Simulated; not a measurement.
## GePd under strain: ⁷³Ge nuclear quadrupole resonance

Cell: an entry of the Crystallography Open Database (COD), relaxed with PBE at fixed cell and then changed (z stretched by 3 %, ions relaxed).

```cif
data_structure
_symmetry_space_group_name_H-M 'P 1'
_symmetry_Int_Tables_number 1
_cell_length_a 5.7820
_cell_length_b 3.4810
_cell_length_c 6.4468
_cell_angle_alpha 90.000
_cell_angle_beta 90.000
_cell_angle_gamma 90.000
_cell_volume 129.76
loop_
_atom_site_label
_atom_site_type_symbol
_atom_site_fract_x
_atom_site_fract_y
_atom_site_fract_z
_atom_site_occupancy
Ge1 Ge 0.81539 0.75000 0.57339 1
Ge2 Ge 0.18461 0.25000 0.42661 1
Ge3 Ge 0.68461 0.25000 0.07339 1
Ge4 Ge 0.31539 0.75000 0.92661 1
Pd5 Pd 0.99576 0.75000 0.19002 1
Pd6 Pd 0.00424 0.25000 0.80998 1
Pd7 Pd 0.50424 0.25000 0.69002 1
Pd8 Pd 0.49576 0.75000 0.30998 1
```

Atom numbers follow the list; atoms alike are taken as one site, whose name carries the number of the first.

Level of theory: DFT, PBE, plane waves and PAW, scalar-relativistic, 420 eV cutoff, Γ-centred 8×13×8 k-points, Fermi–Dirac smearing 0.05 eV.

⁷³Ge: I = 9/2, Q = -196.0 mb (year-2017 value). Static lattice, zero field.

Problem. At which frequencies do the ⁷³Ge NQR lines lie?

Solution. For I = 9/2 and η = 0 the lines are |C_Q|/24 times 1, 2, 3 and 4; η shifts the lowest up most.

```json
{"site": "Ge", "atoms": "1, 2, 3, 4", "V_zz (10²¹ V/m²)": "-6.43", "C_Q (MHz)": "30.5", "η": "0.13", "line frequencies (MHz)": "1.45, 2.49, 3.80, 5.07"}
```

With no gap above 0.1 eV, as in a metal, the gradients can converge slowly in k. Without spin–orbit coupling (the program notes it for Pd) the gradients can shift by some per cent, and by up to a factor of two, as the program warns.

The relaxation (3 steps) took 2.9 min of wall time (2.8 min of CPU time) and 1.6 GiB at its peak, on 1 thread of Intel Xeon Platinum 8488C (Sapphire Rapids) (x86_64; 16 cores open to the job, memory cap 3.0 GiB, no GPU), a shared host with a load of 0.3 a core.
